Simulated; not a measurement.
Computed with DFT PBE, scalar-relativistic, plane waves, PAW. All cells share a 420 eV cutoff and Γ-centred k meshes spaced at most about 0.3 Å⁻¹ (about 0.25 or finer for metals, 2π included). No spin polarisation.

Each guess is relaxed in cell and atoms at zero pressure, on a coarse mesh first where it starts far from rest and then on a converged one. The steps can't lower the symmetry of the start, but it can rise. Energies are static (0 K, no zero-point motion).

Two unrelaxed guesses for Ga2SeS3:

A.

```yaml
crystal:
  lattice:
    - [5.98937, 0.00000, 0.00000]
    - [-2.99469, 5.18695, 0.00000]
    - [0.00000, 0.00000, 4.23796]
  atoms:
    - { symbol: Ga, position: [0.33333, 0.66667, 0.00000] }
    - { symbol: Ga, position: [0.66667, 0.33333, 0.00000] }
    - { symbol: Se, position: [0.00000, 0.00000, 0.00000] }
    - { symbol: S, position: [0.50000, 0.00000, 0.50000] }
    - { symbol: S, position: [0.50000, 0.50000, 0.50000] }
    - { symbol: S, position: [0.00000, 0.50000, 0.50000] }
```

B.

```yaml
crystal:
  lattice:
    - [4.30435, 0.00000, 0.00000]
    - [-2.15218, 3.72768, 0.00000]
    - [0.00000, 0.00000, 9.06490]
  atoms:
    - { symbol: Ga, position: [0.33333, 0.66667, 0.24624] }
    - { symbol: Ga, position: [0.33333, 0.66667, 0.75376] }
    - { symbol: Se, position: [0.66667, 0.33333, 0.00000] }
    - { symbol: S, position: [0.66667, 0.33333, 0.50000] }
    - { symbol: S, position: [0.00000, 0.00000, 0.00000] }
    - { symbol: S, position: [0.00000, 0.00000, 0.50000] }
```

Question: Which guess leads to the lower structure, and by how much?

Answer: A ends lower, by 178 meV/atom. A: P6/mmm at 21.9 Å³/atom → P6/mmm at 20.2 Å³/atom; B: P-6m2 at 24.2 Å³/atom → P-6m2 at 20.8 Å³/atom. Counting S atoms around Ga and Se (those within 1.25 times the shortest such distance or 1.15 times the sum of covalent radii; the shortest distance is added where it is long for a bond), the end of A has Ga 6, Se 12 from 3.7 Å and the end of B has Ga 9 from 3.0 Å, Se 3. End of A. Conventional cell: a = 6.536 Å, c = 3.276 Å. Ga has 6 S at 2.50 Å; around Se lie 2 Se at 3.28 Å and 12 S at 3.66 Å; S has 4 Ga at 2.50 Å, 6 S at 3.27–3.28 Å and 4 Se at 3.66 Å. End of B. Conventional cell: a = 4.417 Å, c = 7.371 Å. Around Ga lie 6 S at 3.04 Å, 3 S at 3.26 Å, 3 Se at 3.26 Å and 1 Ga at 3.30 Å; Se is surrounded by 3 S at 2.55 Å and 6 Ga at 3.26 Å; S on its first site is surrounded by 3 S at 2.55 Å and 6 Ga at 3.04 Å; 2 more sites not described.

Ends held by symmetry can be saddle points. Neither end is the lowest form computed: that has space group R-3m (No. 166) and lies 146 meV/atom below the better end. Even the lowest of the cells shown lies +0.19 eV/atom against the elements. Some structure types and database cells were kept out of the candidates from the start, so a known form may be missing.
